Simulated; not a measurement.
# Structures of Ir2Pb: which is lowest?

Plane-wave DFT with scalar-relativistic PAW potentials, cutoff 420 eV, Γ-centred meshes chosen by cell and gap, Gaussian smearing with energies taken to zero width. Every cell was relaxed (cell and atoms) in a run of its own, within the symmetry of its start. Functional: PBE.

Relaxed structures (starts from databases or built by putting these elements on another compound's sites):
A. Fd-3m, 6 atoms in the computed cell, a = 7.672 Å; sites (symmetry × multiplicity) Ir .-3m × 16, Pb -43m × 8; start: built
B. P4/mmm, 3 atoms in the computed cell, a = 3.692 Å, c = 4.644 Å; sites (symmetry × multiplicity) Ir mmm. × 2, Pb 4/mmm × 1; start: built

Problem. Rank them by energy. Could pressure change the order?

Solution.
| structure | group | E − E(lowest) (meV/atom) | V (Å³/atom) | gap on mesh (eV) |
| --- | --- | --- | --- | --- |
| A | Fd-3m | 0.0 | 18.82 | 0.00 |
| B | P4/mmm | 256 | 21.10 | 0.00 |

A is lowest, 256 meV/atom under B. The lowest is also the densest of these, so pressure wouldn't bring one of the others in at first order. Other structures may lie lower than all of these, and vibrations aren't counted.

Spin-orbit coupling is left out, which matters for the bands of heavy elements. For Tl, Pb and Bi spin-orbit coupling shifts energies too.

Cost: of two timed runs behind this (PBE cell relaxation; inputs of 3 to 6 atoms), the shorter took 13 s of wall time and the longer 29 s, on one thread of AMD EPYC 9R45 (Zen 5). Launch command: `dft run input.yaml --threads 1 --pin off --max-ram 2560MiB --backend cpu --events-out ev --progress --plain --runs-dir out`. The hosts were shared, and the program was a development build.
